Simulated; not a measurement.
Computed with DFT PBE, scalar-relativistic, plane waves, PAW. Settings: cutoff 420 eV, Γ-centred meshes spaced at most about 0.3 Å⁻¹, and about 0.25 Å⁻¹ or finer for metals (2π included), Gaussian smearing. No spin polarisation.

These are static total energies at zero pressure.

Two forms of In3SbO4 were relaxed alike.

A.

```yaml
crystal:
  lattice:
    - [3.84119, 2.21771, 2.73517]
    - [-3.84119, 2.21771, 2.73517]
    - [0.00000, -4.43542, 2.73517]
  atoms:
    - { symbol: In, position: [0.77540, 0.77633, 0.23944] }
    - { symbol: In, position: [0.23944, 0.77540, 0.77633] }
    - { symbol: In, position: [0.77633, 0.23944, 0.77540] }
    - { symbol: Sb, position: [0.25385, 0.25385, 0.25385] }
    - { symbol: O, position: [0.81661, 0.81661, 0.81661] }
    - { symbol: O, position: [0.15506, 0.37953, 0.60378] }
    - { symbol: O, position: [0.60378, 0.15506, 0.37953] }
    - { symbol: O, position: [0.37953, 0.60378, 0.15506] }
```

B.

```yaml
crystal:
  lattice:
    - [3.28211, 0.00000, 0.00000]
    - [0.00000, 3.45081, 0.00000]
    - [0.00000, 0.00000, 11.01652]
  atoms:
    - { symbol: In, position: [0.50000, 0.00000, 0.12809] }
    - { symbol: In, position: [0.00000, 0.00000, 0.88543] }
    - { symbol: In, position: [0.00000, 0.50000, 0.36679] }
    - { symbol: Sb, position: [0.50000, 0.50000, 0.63225] }
    - { symbol: O, position: [0.50000, 0.50000, 0.81965] }
    - { symbol: O, position: [0.50000, 0.00000, 0.32762] }
    - { symbol: O, position: [0.00000, 0.00000, 0.67553] }
    - { symbol: O, position: [0.00000, 0.50000, 0.16464] }
```

Problem. Which is lower in energy, and by how much?

Solution. B is lower, by 6 meV/atom. A has space group R3 (No. 146), 17.5 Å³/atom and no gap on its mesh; B has space group Pmm2 (No. 25), 15.6 Å³/atom and no gap. Counting O atoms around In and Sb (those within 1.25 times the shortest such distance or 1.15 times the sum of covalent radii; a plus sign parts nearer from farther groups; a slash parts the counts of unlike sites), A has In 3, Sb 3 and B has In 1+4/5, Sb 1+4. The denser one is the lower, and pressure would at first widen the difference. In A, In has 3 O at 2.17–2.32 Å; around Sb lie 3 O at 2.01 Å; around O on a site of symmetry 3 lie 3 In at 2.26 Å; 1 more site not described. In B, In on its first site is surrounded by 1 O at 2.20 Å and 4 O at 2.41 Å; Sb is surrounded by 1 O at 2.06 Å and 4 O at 2.43 Å; O on its first site has 1 Sb at 2.06 Å and 4 In at 2.49 Å; 5 more sites not described. Both come from invented guesses. The lowest form computed isn't among them: it has space group P1 (No. 1), 19.3 Å³/atom and lies 145 meV/atom below the best shown.

The k mesh leaves some 4 meV/atom of noise in the energy of each metallic cell. These runs have no spin–orbit coupling, which can matter for Sb. Cells relaxed within their symmetry can be saddle points. Some types were kept out of the candidates beforehand, so the set may lack a known form.
